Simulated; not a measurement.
**Notes on VAs**

```
V As
1.0
     0.00000    2.84273    2.84273
     2.84273    0.00000    2.84273
     2.84273    2.84273    0.00000
V As
1 1
Cartesian
  0.0000 0.0000 0.0000
  1.4214 1.4214 1.4214
```

Method: PBE, no spin polarisation; PAW, plane waves to 420 eV, 10×10×10 Γ-centred mesh, fermi-dirac occupations (width 0.0182 eV), atoms fixed.

Question: Is there a gap?

Answer: It is a metal, with about 5.5 states/eV a cell as the mean within 0.25 eV of the Fermi level, mostly V d (97 %).

Question: Is the cell too large or too small?

Answer: The pressure is -5.0 GPa (compression positive), so with the atoms held at these fractions the cell would first shrink.

Question: What do density and ELF say about some of the short contacts?

Answer: V–As at 2.46 Å: least valence density 0.47 e/Å³ and ELF 0.49 there. These are pseudo-fields; inside the PAW spheres they differ from the all-electron ones.

Question: How is the charge shared?

Answer: Bader charges in e: V +1.09, As -1.09. In the mean V gives up most and As takes most.

Question: Is it stable against the elements?

Answer: 0.34 eV an atom against the elements' usual phases (free molecules for gases, crystals otherwise, with no correction for O₂ or N₂), so at this geometry it isn't bound against them. Relaxing would lower it.

Origin: a known structure type with other elements, at an estimated volume, so it need not be a known compound. Caveats: no spin polarisation, so a magnetic state may lie lower.

Cost: the run behind this (2 atoms in its input) took 21 s of wall time on one thread (processor not recorded). The program was a development build.
